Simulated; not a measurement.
## Rb₂Pt₃S₄: input and output

The input, for the program (plane waves, PAW):

```yaml
crystal:
  lattice:
    - [-5.312668, 0.0, 3.125962]
    - [5.312668, 0.0, 3.125962]
    - [0.0, 6.653065, 3.125962]
  atoms:
    - { symbol: Pt, position: [0.0, 0.0, 0.0] }
    - { symbol: S, position: [0.719, 0.049, 0.232] }
    - { symbol: S, position: [0.281, 0.951, 0.768] }
    - { symbol: S, position: [0.951, 0.281, 0.768] }
    - { symbol: S, position: [0.049, 0.719, 0.232] }
    - { symbol: Pt, position: [0.0, 0.5, 0.0] }
    - { symbol: Pt, position: [0.5, 0.0, 0.0] }
    - { symbol: Rb, position: [0.658, 0.658, 0.684] }
    - { symbol: Rb, position: [0.342, 0.342, 0.316] }
  symmetry: { tolerance: 0.0003 }
kpoints:
  mp_grid: { grid: [5, 5, 5], shift: [0, 0, 0] }
  band_path:
    path:
      - [0.0, 0.0, 0.0]
      - [0.5, -0.5, 0.0]
      - [0.5, -0.5, -0.5]
      - [0.0, 0.0, -0.5]
      - [0.0, 0.0, 0.0]
      - [0.39174342, 0.39174342, 0.39174342]
      - [0.60825658, -0.39174342, -0.39174342]
      - [0.5, -0.5, -0.5]
      - [0.5, -0.5, 0.0]
      - [0.71863746, -0.28136254, 0.21863746]
      - [0.28136254, 0.28136254, -0.21863746]
    npoints: 6
magnetization:
  spin_polarized: false
scf:
  occupations: { method: fermi_dirac }
  lower_state_search: "off"
  max_iter: 200
hamiltonian:
  pseudopotentials: { kind: paw }
  xc: r2scan
basis:
  ecutwfc: 500
  fft_grid_basis: typed
output:
  forces: true
  stress: true
  eigenvalues: true
  bader: true
  populations: true
  elf: true
  write_potential: true
  volumetric_format: npy
  dos:
    e_range: [-12, 8]
    de: 0.05
    projected: { site_lists: { Pt: [Pt], Rb: [Rb], S: [S] } }
checkpoint:
  read: saved_state
```

The saved state is an earlier solution for the same cell, perhaps on another mesh. 

Parts of the output:

```
Pseudopotentials: kind: paw
Pseudopotential: Pt, paw, valence charge 18, recommended cutoff 500 eV (meta_gga), Pt.paw
Pseudopotential: S, paw, valence charge 6, recommended cutoff 500 eV (meta_gga), S.paw
Pseudopotential: Rb, paw, valence charge 9, recommended cutoff 500 eV (meta_gga), Rb.paw
Functional definition: r2SCAN
  exchange = r2scan_x(k0 = k0, k1 = k1, a1 = a1)
  correlation = r2scan_c
Crystal: 9 atoms, lattice volume = 220.978 Å³
Basis set: ecut = 500 eV, 5657 PW (Γ), exchange–correlation on 180×180×216 points (64 copies of the dense FFT grid, shifted against one another)
Bands: 58, of which v1, the nominal top of the filled ones, is band 48 counted from 1 (47 counted from 0)
Symmetry: 8 space group operations
Space group: Fmmm (ITA 69), of the structure as read, at distance tolerance 1.8e-3 Å
k-points: 27 of 125
Initial density: read from a saved state, or passed on in memory by an earlier SCF of this step, an earlier step, the calling program or the single point that the run made first
Functional: x = r2scan, c = r2scan; τ floored in thin density (d = 2e-4 eV/Å³)
Free energy (F): -47797.1796 eV
Harris-Foulkes:  -47797.1796 eV  (|F-HF|=3.61e-8)
Internal energy: -47797.1791 eV  (E = F + TS)
E sigma→0 (E₀):  -47797.1794 eV
Entropy (-TS):   -0.0006 eV (-0.062 meV/atom)
Fermi energy:    9.0690 eV
--- Per-component energies (eV) ---
  E_band       = -1288.5274
  E_kinetic    = 2734.8015
  E_local      = -12337.8955  (includes V_loc(G=0)·N_el)
  E_nonlocal   = 1063.5457
  E_hartree    = 4919.3626
  E_xc         = -1369.1647
  E_vxc        = -1697.3885  (∫ρ·V_xc dr)
  E_paw        = -36148.4774  (= ΣΔE_a)
  E_vpaw       = -990.4708  (= ΣTr[D̂ρ^β])
  E_aug_tail   = 0.0005  (compensation charges beyond the density's cutoff)
  E_vtau       = 100.1513  (kinetic-family band-sum trace: ∫τ·v_τ [+ j·A + Jᵃ·Aᵃ] dr)
  E_ewald      = -6657.9245
  E_core_change = -1.4274  (= ΣΔE_core)
  E_smearing   = -0.0006  (= −TS)
--- Forces (eV/Å), atoms counted from 1 ---
  atom   1  Pt     0.0000     0.0000     0.0000
  atom   2  S      0.3437    -0.3729     0.0000
  atom   3  S     -0.3437     0.3729     0.0000
  atom   4  S      0.3437     0.3729     0.0000
  atom   5  S     -0.3437    -0.3729     0.0000
  atom   6  Pt     0.0000     0.0000     0.0000
  atom   7  Pt     0.0000     0.0000     0.0000
  atom   8  Rb     0.0000     0.1526     0.0000
  atom   9  Rb     0.0000    -0.1526     0.0000
--- Stress (GPa, compression-positive) ---
        2.7336       0.0000       0.0000
        0.0000      -1.2654       0.0000
        0.0000       0.0000       1.0674
  P = ⅓ Tr σ = 0.8452 GPa (8.452 kbar)
--- Löwdin populations: 9 sites ---
  site symbol       q [e]
     0     Pt     17.7226
     1      S      6.4145
     2      S      6.4145
     3      S      6.4145
     4      S      6.4145
     5     Pt     17.7265
     6     Pt     17.7265
     7     Rb      8.2763
     8     Rb      8.2763
  spilling = 0.0064 (of n_electrons = 96.0000)
```

Origin: a known structure type with other elements, at an estimated volume, so it need not be a known compound.

The run behind this (9 atoms in its input) needed 2.2 min on one thread (processor not recorded). The program was a development build.
